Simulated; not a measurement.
Input and command of a plane-wave DFT calculation:

```yaml
crystal:
  lattice:
    - [4.6230626517, 0.0, 0.0]
    - [-2.3115313258, 4.0036896996, 0.0]
    - [0.0, 0.0, 3.6497866709]
  atoms:
    - { symbol: Zr, position: [0.0, 0.0, 0.0] }
    - { symbol: Sn, position: [0.3333333333, 0.6666666667, 0.5] }
    - { symbol: Sn, position: [0.6666666667, 0.3333333333, 0.5] }
basis:
  ecutwfc: 420
kpoints:
  mp_grid: { grid: [6, 6, 6] }
hamiltonian:
  xc: pbe
scf:
  occupations: { method: gaussian, width: 0.1 }
  lower_state_search: "off"
output:
  forces: true
  stress: true
  eigenvalues: true
```

```bash
dft run input.yaml --threads 1 --pin off --max-ram 2560MiB --backend cpu --events-out ev --progress --plain --runs-dir out
```

Processor: Intel(R) Xeon(R) Platinum 8259CL CPU @ 2.50GHz (Skylake/Cascade Lake), 1 thread, on a host shared with other jobs.

Task: Estimate time, memory and problem size.

Result: About 5.2 s on 1 thread of Intel(R) Xeon(R) Platinum 8259CL CPU @ 2.50GHz (Skylake/Cascade Lake) (shared host), peak memory 0.41 GiB. It solves 24 bands at 28 k points (the mesh reduced by the symmetry that the task leaves, which can be less than the crystal's) with about 1339 plane waves, in 7 SCF iterations.
